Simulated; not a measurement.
Structure types of YSb compared at 1.5 GPa

Structure types of YSb are relaxed in primitive cells with their symmetry kept at 1.5 GPa, on PAW files; LAPW relaxes the small cells further and takes the PAW cell for the others (marked *). The enthalpy is E + pV at zero temperature, without zero-point motion. Only the types listed were tried, and differences under about 5 meV/atom are mesh noise. The real phase may be another.

All numbers are PBE results (scalar-relativistic) from the program, with Fermi–Dirac smearing of 0.05 eV, no spin polarisation. Methods: LAPW: all electrons, basis error target 0.5 meV/atom; PAW: frozen-core files, cutoff 420 eV.

k meshes: rocksalt 11×11×11, CsCl 11×11×11, zincblende 11×11×11, NiAs 8×8×5, wurtzite 8×8×5.

Spin–orbit coupling is left out, which matters for the heavy atoms.

Which type is lowest in enthalpy, and by how much?

rocksalt, 78 meV/atom below NiAs. The whole table:

```json
{"start type": "rocksalt", "ends as": "rocksalt, Fm-3m", "a, b, c (Å)": "6.154, 6.154, 6.154", "V (Å³/atom)": "29.14", "H − H(lowest), LAPW (meV/atom)": "0.0", "same, PAW": "0.0"}
{"start type": "CsCl", "ends as": "CsCl, Pm-3m", "a, b, c (Å)": "3.773, 3.773, 3.773", "V (Å³/atom)": "26.86", "H − H(lowest), LAPW (meV/atom)": "328.2", "same, PAW": "328.3"}
{"start type": "zincblende", "ends as": "zincblende, F-43m", "a, b, c (Å)": "6.865, 6.865, 6.865", "V (Å³/atom)": "40.44", "H − H(lowest), LAPW (meV/atom)": "651.5", "same, PAW": "651.4"}
{"start type": "NiAs*", "ends as": "NiAs, P6_3/mmc", "a, b, c (Å)": "4.315, 4.315, 7.450", "V (Å³/atom)": "30.03", "H − H(lowest), LAPW (meV/atom)": "78.5", "same, PAW": "78.5"}
{"start type": "wurtzite*", "ends as": "flat h-MgO, P6_3/mmc", "a, b, c (Å)": "5.225, 5.225, 6.076", "V (Å³/atom)": "35.91", "H − H(lowest), LAPW (meV/atom)": "305.8", "same, PAW": "305.8"}
```

Run times: 10 timed runs behind this (inputs of 2 to 4 atoms) took 6.1 s to 3.1 min of wall time each (median 43 s), on one thread of Arm Neoverse V2. Launch command: `dft run input.yaml --threads 1 --pin off --max-ram 3584MiB --backend cpu --events-out ev --progress --plain --runs-dir out`. The hosts were shared, so the times are rough. The program was a development build.
